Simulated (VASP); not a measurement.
Crystal: GePd.

```xyz
2
Lattice="0.0000 2.6303 2.8276 2.5907 0.0000 2.8276 2.5907 2.6303 0.0000" Properties=species:S:1:pos:R:3 pbc="T T T"
Ge    2.5907    2.6303    2.8276
Pd    0.0000    0.0000    0.0000
```

The cell was built by a generator and needn't be a form met in nature.

| Property | Result |
| --- | --- |
| Program | VASP 6.6.1 |
| Task | relaxation of cell and atoms |
| Functional | PBE |
| Potentials or basis | VASP PAW PBE potentials, release 64 (Ge_d, Pd) |
| Cutoff | 520 eV |
| k mesh | 7 × 7 × 7 |
| Occupations | gaussian, width 0.15 eV |
| Spin | no spin polarisation |

At the start: pressure -6.9 GPa; volume 19.27 Å³/atom.

Question: Where does the relaxation end?

Answer: Over 8 steps the energy falls by 45.1 meV/atom and the volume is 17.62 Å³/atom (-8.6 %); space group I4/mmm (No. 139, to 0.05 Å).

The path:
```
step  energy change (eV)  largest force (eV/Å)  pressure (GPa)  volume (Å³)
   1              0.0000                0.0000           -6.88        38.54
   2             -0.0412                0.0000            5.06        34.10
   3             -0.0636                0.0000            0.63        35.72
   4             -0.0634                0.0000            0.14        35.81
   5             -0.0796                0.0000            0.25        35.59
   6             -0.0873                0.0000            0.50        35.41
   7             -0.0877                0.0000            0.95        35.03
   8             -0.0902                0.0000            0.05        35.23
```

Final structure:
```yaml
crystal:
  lattice:
    - [0.00000, 2.58519, 2.61523]
    - [2.60565, 0.00000, 2.61523]
    - [2.60565, 2.58519, 0.00000]
  atoms:
    - { symbol: Ge, position: [0.50000, 0.50000, 0.50000] }
    - { symbol: Pd, position: [0.00000, 0.00000, 0.00000] }
```

Timing: the PBE cell relaxation behind this (2 atoms in its input) took 95 s of wall time on one MPI rank of Intel Xeon Platinum 8375C (Ice Lake). The command was `mpirun -np 1 vasp_std > vasp.out`. The host was shared with other jobs.
